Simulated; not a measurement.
## SiO2 (Cristobalite): the gap under strain at three levels

Does the cheap functional get the change of gap under strain right for SiO2 (Cristobalite)?

Calculated with an electronic-structure code; a semilocal functional, HSE06 and G0W0, plane waves, PAW.

The database entry behind the starting cell lists a temperature of 340 K, so it need not match the best structure at ambient conditions.

**1. The structure**

It takes space group P4_12_12 (No. 92, tetragonal). The conventional cell has a = 4.982 Å, b = 4.982 Å, c = 6.963 Å, α = 90.00°, β = 90.00°, γ = 90.00°. Si has 4 O at 1.60 to 1.61 Å nearest. Nearest to O lie 2 Si at 1.60 to 1.61 Å. Farther neighbours and most contacts between anions are not listed.

The start is a cell from the Crystallography Open Database.

**2. Unstrained: relaxing the ions**

Gaps follow bond lengths, so the structure is brought to rest first.

This step: DFT, PBE, plane waves, PAW; PAW set soft_1.

input.yaml

```yaml
crystal:
  lattice:
    - [4.982, 0.0, 0.0]
    - [0.0, 4.982, 0.0]
    - [0.0, 0.0, 6.963]
  atoms:
    - { symbol: Si, position: [0.29897, 0.29897, 0.0] }
    - { symbol: Si, position: [0.20103, 0.79897, 0.25] }
    - { symbol: Si, position: [0.70103, 0.70103, 0.5] }
    - { symbol: Si, position: [0.79897, 0.20103, 0.75] }
    - { symbol: O, position: [0.23989, 0.10347, 0.17813] }
    - { symbol: O, position: [0.39653, 0.73989, 0.42813] }
    - { symbol: O, position: [0.76011, 0.89653, 0.67813] }
    - { symbol: O, position: [0.60347, 0.26011, 0.92813] }
    - { symbol: O, position: [0.73989, 0.39653, 0.57187] }
    - { symbol: O, position: [0.89653, 0.76011, 0.32187] }
    - { symbol: O, position: [0.26011, 0.60347, 0.07187] }
    - { symbol: O, position: [0.10347, 0.23989, 0.82187] }
kpoints:
  mp_grid: { grid: [4, 4, 4] }
hamiltonian:
  xc: pbe
  pseudopotentials: { kind: paw, paw: { folder: soft_1 } }
scf:
  occupations: { method: fermi_dirac, width: 0.02 }
relax:
  f_tol: 0.01
output:
  write_density: true
  write_potential: true
  elf: true
  volumetric_format: npy
```

Launch:

```bash
$ dft run input.yaml --threads 2 --pin off --max-ram 73728MiB --backend cuda --events-out ev --progress --plain --runs-dir out --devices 1 --max-vram 13GiB
```

Numbers of over 12 decimals in the logs are rounded to 6 here.

What it wrote:

```text
GPUs: using 1 of 1 available (devices: 1).
Engine: dft, x86_64-unknown-linux-gnu
Pseudopotentials: kind: paw
Pseudopotential: Si, paw, valence charge 4, recommended cutoff 420 eV (normal), soft_1/Si.paw
Pseudopotential: O, paw, valence charge 6, recommended cutoff 420 eV (normal), soft_1/O.paw
Functional definition: PBE
  parameter kappa = 0.804
  parameter beta = 0.066725
  exchange = pbe_x(kappa = kappa, mu = beta*pi^2/3)
  correlation = pbe_c(beta = beta)
device memory: the entry about to start is reckoned to put 1.9 GiB on a device that reports 52.7 GiB free (of which the cap on the GPU budget leaves the run 13.0 GiB)
GPU FFT provider: cuFFT
GPU libraries: cuBLAS 13.8.2, cuFFT 12.4.0, cuSOLVER 12.3.4
Crystal: 12 atoms, lattice volume = 172.824 Å³
Basis set: ecut = 420 eV, 3387 PW (Γ), exchange–correlation on 72×72×96 points (8 copies of the dense FFT grid, shifted against one another)
Bands: 44, of which v1, the nominal top of the filled ones, is band 32 counted from 1 (31 counted from 0)
Symmetry: 8 space group operations
Space group: P41212 (ITA 92), of the structure as read, at distance tolerance 5.6e-5 Å
k-points: 18 of 64
Non-local potential: Si, projectors of the file, l = 0: 2, l = 1: 2, l = 2: 1
Non-local potential: O, projectors of the file, l = 0: 2, l = 1: 2, l = 2: 1
PAW form: soft (Blöchl's): semilocal exchange-correlation on the pseudo side does not see the compensation charge
PAW one-centre angular grid: Si, 110 points (default); XC on 64 Gauss nodes
PAW one-centre angular grid: O, 110 points (default); XC on 64 Gauss nodes
Initial density: superposition of atomic densities (chi_scale 0.1, normalization cell, long waves kept (reshape's long-wave potential 0.00 eV rms))
Initial wavefunctions: pseudopotential atomic-orbital guess
GPU buffer pool allocated for 62208 grid points (all kernels)
GPU transforms: local potential and band sums: pruned to the plane-wave sphere, on 36×36×48
Functional: x = pbe(κ = 0.804, μ = 0.219515), c = pbe(β = 0.066725)
SCF iter   1: F=—  HF=-7103.493383 eV  |F-HF|=—  |Δ(HF+E_count)|=         —  Δρ=1.28e-1  dr2=2.53e1  ethr=3.10e-3  ⟨swp⟩=7.1  Hψ=3755  notcnv=0  defer=19
preconditioner: auto → Resta (q_TF=auto, 2.312 Å⁻¹)  ε∞=2.5  [insulator: Δε(μ)=7.424 eV  Ē_g=18.167 eV  σ=0.020 eV  W_gap=1.00  n_scr=36 (ndim 8)  ℏωp=22.6 eV  f_vac=0.116  D(μ)=0.00/eV (n_scr^D=0)  ε∞_Penn≈2.5]
SCF iter   2: F=—  HF=-7096.390561 eV  |F-HF|=—  |Δ(HF+E_count)|=    7.10e0  Δρ=4.21e-2  dr2=1.30e0  ethr=3.10e-3  ⟨swp⟩=4.8  Hψ=2184  notcnv=0  defer=106
SCF iter   3: F=—  HF=-7096.288598 eV  |F-HF|=—  |Δ(HF+E_count)|=   1.02e-1  Δρ=2.07e-2  dr2=4.18e-1  ethr=2.02e-3  ⟨swp⟩=2.0  Hψ=795  notcnv=0  defer=106
[...]
device memory: the entry about to start is reckoned to put 2.1 GiB (of the 2.2 GiB reckoned in all, the device holds 0.1 GiB already) on a device that reports 52.8 GiB free (of which the cap on the GPU budget leaves the run 13.0 GiB)
NSCF: frozen V_eff on 18 k-points
[...]
SCF converged after 5 iterations
Free energy (F): -7096.404186 eV
Harris-Foulkes:  -7096.404186 eV  (|F-HF|=1.06e-9)
Internal energy: -7096.404186 eV  (E = F + TS)
E sigma→0 (E₀):  -7096.404186 eV
Fermi energy:    4.129811 eV
--- Per-component energies (eV) ---
  E_band       = -353.528095
  E_kinetic    = 1552.025742
  E_local      = -4408.696143  (includes V_loc(G=0)·N_el)
  E_nonlocal   = 505.919583
  E_hartree    = 1644.880913
  E_xc         = -803.079662
  E_vxc        = -927.916292  (∫ρ·V_xc dr)
  E_paw        = -3357.177839  (= ΣΔE_a)
  E_vpaw       = -364.636785  (= ΣTr[D̂ρ^β])
  E_aug_tail   = 0.006673  (compensation charges beyond the density's cutoff)
  E_ewald      = -2230.283452
  E_smearing   = -0.000000  (= −TS)
  E_closure    = -0.000000  (closes the sum)
  Σ components = -7096.404186   (vs F -7096.404186, Δ=0.00e0)
--- Forces (eV/Å), atoms counted from 1 ---
  atom   1  Si     0.00362314     0.00362314     0.00000000
  atom   2  Si    -0.00362314     0.00362314    -0.00000000
  atom   3  Si    -0.00362314    -0.00362314     0.00000000
  atom   4  Si     0.00362314    -0.00362314     0.00000000
  atom   5  O     -0.00057663    -0.00457510     0.00309393
  atom   6  O      0.00457510    -0.00057663     0.00309393
  atom   7  O      0.00057663     0.00457510     0.00309393
  atom   8  O     -0.00457510     0.00057663     0.00309393
  atom   9  O     -0.00057663     0.00457510    -0.00309393
  atom  10  O      0.00457510     0.00057663    -0.00309393
  atom  11  O      0.00057663    -0.00457510    -0.00309393
  atom  12  O     -0.00457510    -0.00057663    -0.00309393
  max |Σ_I F_I| component: 2.60e-18 eV/Å
--- Band table (eV; the first three rows and the last of 18) ---
  k-point 0: bands = [... 28 lower, 0.6586, 0.9881, 0.9881, 1.3232, 6.9361, 10.0920, 10.0920, 10.4756, ... 8 higher]
  k-point 1: bands = [... 28 lower, 0.6957, 0.7871, 0.9753, 1.2170, 7.2898, 9.3370, 10.2078, 10.5925, ... 8 higher]
  k-point 2: bands = [... 28 lower, 0.7796, 0.7796, 0.9563, 0.9563, 8.1978, 8.1978, 10.6395, 10.6395, ... 8 higher]
  k-point 17: bands = [... 28 lower, 0.7442, 0.7442, 0.7442, 0.7442, 10.4289, 10.4289, 10.4289, 10.4289, ... 8 higher]
--- Relaxed structure (5 steps of the walk, 5 accepted, 0 SCFs on fresh bases) ---
  F+E_penalty+E_count = -7096.40418555 eV   max|allowed force component| = 4.575e-3 eV/Å
  atoms:
    - { symbol: Si, position: [0.303976, 0.303976, -1.4093729701119854e-19] }
    - { symbol: Si, position: [0.196024, 0.803976, 0.250000] }
    - { symbol: Si, position: [0.696024, 0.696024, 0.500000] }
    - { symbol: Si, position: [0.803976, 0.196024, 0.750000] }
    - { symbol: O, position: [0.237279, 0.114129, 0.183817] }
    - { symbol: O, position: [0.385871, 0.737279, 0.433817] }
    - { symbol: O, position: [0.762721, 0.885871, 0.683817] }
    - { symbol: O, position: [0.614129, 0.262721, 0.933817] }
    - { symbol: O, position: [0.737279, 0.385871, 0.566183] }
    - { symbol: O, position: [0.885871, 0.762721, 0.316183] }
    - { symbol: O, position: [0.262721, 0.614129, 0.066183] }
    - { symbol: O, position: [0.114129, 0.237279, 0.816183] }
```

Run time: 20 s. Hardware: 1 × NVIDIA H100 80GB HBM3 (shared by 6 runs) with 2 threads of AMD EPYC 7R13 (Zen 3), shared host; peak memory 1 GiB; 25 s of CPU time.

Relaxation path:

| step | energy less that of the first step (eV) | largest force component (eV/Å) |
| --- | --- | --- |
| 1 | 0.0000 | 0.3967 |
| 2 | -0.0409 | 0.3207 |
| 3 | -0.0966 | 0.1427 |
| 4 | -0.0997 | 0.0337 |
| 5 | -0.1003 | 0.0046 |

The run keeps the 8 symmetry operations that it works with, so distortions that break them were not tested.

The atoms that moved most (Å):

| atom | dx | dy | dz | length |
| --- | --- | --- | --- | --- |
| O12 | 0.053 | -0.013 | -0.040 | 0.068 |
| O8 | 0.053 | 0.013 | 0.040 | 0.068 |
| O7 | 0.013 | -0.053 | 0.040 | 0.068 |
| O10 | -0.053 | 0.013 | -0.040 | 0.068 |
| O6 | -0.053 | -0.013 | 0.040 | 0.068 |
| O11 | 0.013 | 0.053 | -0.040 | 0.068 |
| O9 | -0.013 | -0.053 | -0.040 | 0.068 |
| O5 | -0.013 | 0.053 | 0.040 | 0.068 |

Final coordinates:

```cif
data_structure
_symmetry_space_group_name_H-M 'P 1'
_symmetry_Int_Tables_number 1
_cell_length_a 4.9820
_cell_length_b 4.9820
_cell_length_c 6.9630
_cell_angle_alpha 90.000
_cell_angle_beta 90.000
_cell_angle_gamma 90.000
_cell_volume 172.82
loop_
_atom_site_label
_atom_site_type_symbol
_atom_site_fract_x
_atom_site_fract_y
_atom_site_fract_z
_atom_site_occupancy
Si1 Si 0.30398 0.30398 0.00000 1
Si2 Si 0.19602 0.80398 0.25000 1
Si3 Si 0.69602 0.69602 0.50000 1
Si4 Si 0.80398 0.19602 0.75000 1
O5 O 0.23728 0.11413 0.18382 1
O6 O 0.38587 0.73728 0.43382 1
O7 O 0.76272 0.88587 0.68382 1
O8 O 0.61413 0.26272 0.93382 1
O9 O 0.73728 0.38587 0.56618 1
O10 O 0.88587 0.76272 0.31618 1
O11 O 0.26272 0.61413 0.06618 1
O12 O 0.11413 0.23728 0.81618 1
```

**3. Unstrained: PBE**

input.yaml

```yaml
crystal:
  lattice:
    - [4.982, 0.0, 0.0]
    - [0.0, 4.982, 0.0]
    - [0.0, 0.0, 6.963]
  atoms:
    - { symbol: Si, position: [0.3039760344, 0.3039760344, 0.0] }
    - { symbol: Si, position: [0.1960239656, 0.8039760344, 0.25] }
    - { symbol: Si, position: [0.6960239656, 0.6960239656, 0.5] }
    - { symbol: Si, position: [0.8039760344, 0.1960239656, 0.75] }
    - { symbol: O, position: [0.2372790677, 0.1141289987, 0.1838165705] }
    - { symbol: O, position: [0.3858710013, 0.7372790677, 0.4338165705] }
    - { symbol: O, position: [0.7627209323, 0.8858710013, 0.6838165705] }
    - { symbol: O, position: [0.6141289987, 0.2627209323, 0.9338165705] }
    - { symbol: O, position: [0.7372790677, 0.3858710013, 0.5661834295] }
    - { symbol: O, position: [0.8858710013, 0.7627209323, 0.3161834295] }
    - { symbol: O, position: [0.2627209323, 0.6141289987, 0.0661834295] }
    - { symbol: O, position: [0.1141289987, 0.2372790677, 0.8161834295] }
kpoints:
  mp_grid: { grid: [6, 6, 4] }
  band_path:
    path:
      - [0.0, 0.0, 0.0]
      - [0.0, 0.5, 0.0]
      - [0.5, 0.5, 0.0]
      - [0.0, 0.0, 0.5]
      - [0.0, 0.5, 0.5]
      - [0.5, 0.5, 0.5]
    npoints: 1
hamiltonian:
  xc: pbe
  pseudopotentials: { kind: paw, paw: { folder: soft_1 } }
scf:
  occupations: { method: fermi_dirac, width: 0.02 }
  n_extra_bands: 8
output:
  eigenvalues: true
  forces: true
  stress: true
```

What it wrote:

```text
[...]
GPUs: using 1 of 1 available (devices: 1).
[...]
GPU FFT provider: cuFFT
GPU libraries: cuBLAS 13.8.2, cuFFT 12.4.0, cuSOLVER 12.3.4
Crystal: 12 atoms, lattice volume = 172.824 Å³
Basis set: ecut = 420 eV, 3387 PW (Γ), exchange–correlation on 72×72×96 points (8 copies of the dense FFT grid, shifted against one another)
Bands: 40, of which v1, the nominal top of the filled ones, is band 32 counted from 1 (31 counted from 0)
Symmetry: 8 space group operations
[...]
k-points: 30 of 144 (time reversal used)
[...]
GPU buffer pool allocated for 62208 grid points (all kernels)
[...]
SCF iter   1: F=—  HF=-7103.050065 eV  |F-HF|=—  |Δ(HF+E_count)|=         —  Δρ=1.24e-1  dr2=2.40e1  ethr=3.10e-3  ⟨swp⟩=8.2  Hψ=5992  notcnv=0
[...]
SCF iter   8: F=-7096.404407 eV  HF=-7096.404407 eV  |F-HF|=9.99e-9  |Δ(HF+E_count)|=   2.03e-7  Δρ=1.53e-6  dr2=4.17e-9  ethr=1.56e-10  ⟨swp⟩=15.0  Hψ=7464  notcnv=0
SCF 1 converged in 8 iterations: F = -7096.404407 eV  dr2 = 4.17e-9
[...]
NSCF: frozen V_eff on 6 k-points
SCF converged after 8 iterations
Free energy (F): -7096.404407 eV
[...]
Internal energy: -7096.404407 eV  (E = F + TS)
E sigma→0 (E₀):  -7096.404407 eV
Fermi energy:    4.130723 eV
[...]
--- Forces (eV/Å), atoms counted from 1 ---
  atom   1  Si     0.00366062     0.00366062     0.00000000
  atom   2  Si    -0.00366062     0.00366062     0.00000000
  atom   3  Si    -0.00366062    -0.00366062     0.00000000
  atom   4  Si     0.00366062    -0.00366062     0.00000000
  atom   5  O     -0.00058126    -0.00463302     0.00309464
  atom   6  O      0.00463302    -0.00058126     0.00309464
  atom   7  O      0.00058126     0.00463302     0.00309464
  atom   8  O     -0.00463302     0.00058126     0.00309464
  atom   9  O     -0.00058126     0.00463302    -0.00309464
  atom  10  O      0.00463302     0.00058126    -0.00309464
  atom  11  O      0.00058126    -0.00463302    -0.00309464
  atom  12  O     -0.00463302    -0.00058126    -0.00309464
  max |Σ_I F_I| component: 6.07e-18 eV/Å
--- Stress (GPa, compression-positive) ---
        1.197665       0.000000      -0.000000
        0.000000       1.197665      -0.000000
       -0.000000      -0.000000       0.751133
  P = ⅓ Tr σ = 1.0488 GPa (10.488 kbar)
--- Band table (eV; the first three rows and the last of 30) ---
  k-point 0: bands = [... 28 lower, 0.6586, 0.9880, 0.9880, 1.3231, 6.9361, 10.0920, 10.0920, 10.4756, ... 4 higher]
  k-point 1: bands = [... 28 lower, 0.6957, 0.7870, 0.9753, 1.2169, 7.2898, 9.3370, 10.2078, 10.5925, ... 4 higher]
  k-point 2: bands = [... 28 lower, 0.7795, 0.7795, 0.9563, 0.9563, 8.1977, 8.1977, 10.6395, 10.6395, ... 4 higher]
  k-point 29: bands = [... 28 lower, 0.7442, 0.7442, 0.7442, 0.7442, 10.4289, 10.4289, 10.4289, 10.4289, ... 4 higher]
```

Run time: 8 s. Hardware: 1 × NVIDIA H100 80GB HBM3 (shared by 6 runs) with 2 threads; peak memory 0.95 GiB; 6.5 s of CPU time.

This step gave:

| Item | Value |
| --- | --- |
| pressure | 1.049 GPa |
| gap | 5.613 eV |
| valence top at | Γ |
| conduction bottom at | Γ |
| least direct gap | 5.613 eV |

The gap is direct, at Γ.

**4. Unstrained: G0W0**

Now the one-shot GW correction: screening in the RPA, then the self-energy of the levels asked for. This step takes PAW set soft_1 files.

This step: G0W0 on PBE, plane waves, PAW; PAW set soft_1.

input.yaml, the sections that differ from step 3:

```yaml
kpoints:
  mp_grid: { grid: [4, 4, 2] }
scf:
  occupations: { method: fixed }
gw:
  n_empty_bands: 650
  ecut_chi: 140
  qp_bands: [v4, c4]
  qp_kpoints: band_edges
  screening: { model: contour_deformation }
# crystal, hamiltonian: as in step 3
# output: removed
```

What it wrote:

```text
GPUs: using 1 of 1 available (devices: 1).
[...]
GPU FFT provider: cuFFT
GPU libraries: cuBLAS 13.8.2, cuFFT 12.4.0, cuSOLVER 12.3.4
Crystal: 12 atoms, lattice volume = 172.824 Å³
Basis set: ecut = 420 eV, 3387 PW (Γ)
Bands: 44, of which v1, the nominal top of the filled ones, is band 32 counted from 1 (31 counted from 0)
Symmetry: 8 space group operations
[...]
k-points: 12 of 32
[...]
GPU buffer pool allocated for 62208 grid points (all kernels)
[...]
SCF iter   1: F=—  HF=-7103.051533 eV  |F-HF|=—  |Δ(HF+E_count)|=         —  Δρ=1.24e-1  dr2=2.40e1  ethr=3.10e-3  ⟨swp⟩=5.0  Hψ=2072  notcnv=0  defer=108
[...]
SCF iter   8: F=-7096.404668 eV  HF=-7096.404668 eV  |F-HF|=1.12e-8  |Δ(HF+E_count)|=   3.21e-7  Δρ=1.92e-6  dr2=5.54e-9  ethr=1.56e-10  ⟨swp⟩=13.8  Hψ=2786  notcnv=0
SCF 1 converged in 8 iterations: F = -7096.404668 eV  dr2 = 5.54e-9
[...]
G₀W₀ screening: q 1/12
[... further progress lines ...]
SCF converged after 8 iterations
Free energy (F): -7096.404668 eV
[...]
Internal energy: -7096.404668 eV  (E = F + TS)
E sigma→0 (E₀):  -7096.404668 eV
Fermi energy:    1.323134 eV
[...]
--- Band table (eV; the first three rows and the last of 12) ---
  k-point 0: bands = [... 28 lower, 0.6586, 0.9880, 0.9880, 1.3231, 6.9359, 10.0919, 10.0919, 10.4756, ... 8 higher]
  k-point 1: bands = [... 28 lower, 0.7796, 0.7796, 0.9563, 0.9563, 8.1976, 8.1976, 10.6396, 10.6396, ... 8 higher]
  k-point 2: bands = [... 28 lower, 0.5719, 0.8267, 0.9339, 1.1545, 7.5774, 10.1772, 10.2775, 10.3807, ... 8 higher]
  k-point 11: bands = [... 28 lower, 0.7442, 0.7442, 0.7442, 0.7442, 10.4287, 10.4287, 10.4287, 10.4287, ... 8 higher]
--- G₀W₀: contour deformation, 6 samples at zero and on the imaginary axis and 2 off it, 32 q-points, 650 empty bands' worth ---
  eigenvalues of the whole cell's RPA ε∞ on this k-mesh (on a slab, of 1 + 4πα/V) = 2.1983, 2.2054, 2.2054; static W/v taken at q = 0 is 0.454111
  bands read: the sum over 682 bands ends inside a degenerate multiplet in 1 slot, whose members it reads at an even weight; the widest, k=11: bands 681 to 684 (counted from 1) at 2/4 each
  gw.qp_kpoints: band_edges: 11 of 12 stored k-points solved, in 1 pass; an edge of the gap read off the rows below is read off those points alone
    valence top: of the k-points left out ik 8 came nearest to being solved in a further pass, in band 32 (counted from 1, as in the quasiparticle table): it holds the edge there only if its correction is more favourable than any solved in that band by at least 0.517 eV; those differ by 0.072 eV
    conduction bottom: of the k-points left out ik 8 came nearest to being solved in a further pass, in band 33 (counted from 1, as in the quasiparticle table): it holds the edge there only if its correction is more favourable than any solved in that band by at least 2.409 eV; those differ by 0.509 eV
    ik  band        ε_KS         Σx   Σc(E_QP)       V_xc       Z   E_QP_lin       E_QP  E_QP is
     0    29      0.6586   -26.5306     4.1248   -20.5140  0.8047    -1.2646    -1.2332  root
     0    30      0.9880   -26.8171     4.1382   -20.8288  0.8041    -0.8915    -0.8619  root
     0    31      0.9880   -26.8171     4.1382   -20.8288  0.8041    -0.8915    -0.8619  root
     0    32      1.3231   -26.7454     4.0879   -20.8405  0.8049    -0.5217    -0.4938  root
     0    33      6.9359    -7.1964    -3.2303   -11.5787  0.8698     8.0946     8.0879  root
     0    34     10.0919    -6.0789    -3.8474   -11.3561  0.8621    11.5345    11.5218  root
     0    35     10.0919    -6.0789    -3.8474   -11.3561  0.8621    11.5345    11.5218  root
     0    36     10.4756    -8.5862    -3.8012   -14.0654  0.8483    12.1726    12.1535  root
[...]
11    33     10.4287    -8.1415    -3.7497   -13.4850  0.8517    12.0395    12.0225  root
    11    34     10.4287    -8.1415    -3.7497   -13.4850  0.8517    12.0395    12.0225  root
    11    35     10.4287    -8.1415    -3.7497   -13.4850  0.8517    12.0395    12.0225  root
    11    36     10.4287    -8.1415    -3.7497   -13.4850  0.8517    12.0395    12.0225  root
```

Elapsed: 35 s, on 1 × NVIDIA H100 80GB HBM3 (shared by 6 runs) with 2 threads; peak memory 2.4 GiB; 55 s of CPU time.

Numbers from this step:

```
bands summed                                 : 682
RPA ε∞ on this mesh (eigenvalues)            : 2.198, 2.205, 2.205
plane waves in the screening matrix          : 657
q-points in the mesh                         : 32
G0W0 gap on the mesh                         : 8.582 eV
k of the valence top                         : 0, 0, 0
k of the conduction bottom                   : 0, 0, 0
starting gap on the mesh                     : 5.613 eV
Z at the valence top                         : 0.8049
Z at the conduction bottom                   : 0.8698
least direct G0W0 gap on the computed points : 8.582 eV
```

The gap on the mesh goes from 5.61 eV to 8.58 eV, a correction of +2.97 eV. Between the two edge states, bare exchange in place of the xc potential would open the gap by 10.29 eV, and correlation takes back 7.32 eV.

(Part 1 of 5 ends here.)

[Paths, hosts, dates, memory and timing lines, banners, echoed tables and standing remarks are left out of the program output.]

[Logs are printed without paths, hosts, clocks, repeated set-up lines and the standing remarks that a program may print on its own settings, such as how far it seeks lower states.]

[Runs of the session that timed out or met a known fault of the program may be left out.]

[Cells called generated may have been cut or substituted from an entry of the Crystallography Open Database or the Materials Project.]

[Hosts, paths, dates, database ids (printed as entryN), source tags and the programs' standing remarks are cut or masked in the printed files.]
